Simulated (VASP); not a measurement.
# BaTiO₃: self-consistent run

BaTiO₃, Pmm2 (no. 25), 5 atoms in the cell. RSCAN; PAW potentials Ba_sv, Ti_sv, O (PBE set).

The cell is changed on purpose: last atom moved by 0.04 Å along z, cell strained by +1.0% along z.

What the run is for: forces.

## Input

INCAR:
```
SYSTEM = BaTiO3
METAGGA = RSCAN
ISMEAR = 0
SIGMA = 0.03
LWAVE = .FALSE.
LCHARG = .FALSE.
ISIF = 2
PREC = Accurate
LASPH = .TRUE.
LREAL = .FALSE.
ALGO = Normal
EDIFF = 1E-7
NELM = 120
GGA_COMPAT = .FALSE.
ENCUT = 840
EFERMI = MIDGAP
LMIXTAU = .TRUE.
KPAR = 4
NBANDS = 46
```

KPOINTS:
```
Automatic mesh
0
Gamma
  9 9 9
  0 0 0
```

POSCAR:
```
BaTiO3
1.0
    4.0060000000      0.0000000000      0.0000000000
    0.0000000000      4.0060000000      0.0000000000
    0.0000000000      0.0000000000      4.0460600000
Ba Ti O
1 1 3
Direct
    0.5000000000      0.5000000000      0.5000000000
    0.0000000000      0.0000000000      0.0000000000
    0.0000000000      0.0000000000      0.5000000000
    0.0000000000      0.5000000000      0.0000000000
    0.5000000000      0.0000000000      0.0099850200
```

Commands:
```
cat potpaw_PBE.64/Ba_sv/POTCAR potpaw_PBE.64/Ti_sv/POTCAR potpaw_PBE.64/O/POTCAR > POTCAR
mpirun -np 4 vasp_std > vasp.out
```

## Result

- Pressure (GPa): -2.03
- Gap on the mesh (eV): 2.117
- Fermi level (eV): 4.388

Levels at the zone centre (eV from the valence top there):

| 1 | 2 | 3 |
|---|---|---|
| -0.004 | 0.000 | 2.250 |

The largest force is 0.241 eV/A.

VASP 6.6.1 took 429 s on 4 cores (Intel Xeon 6975P-C (Granite Rapids)), a shared host.
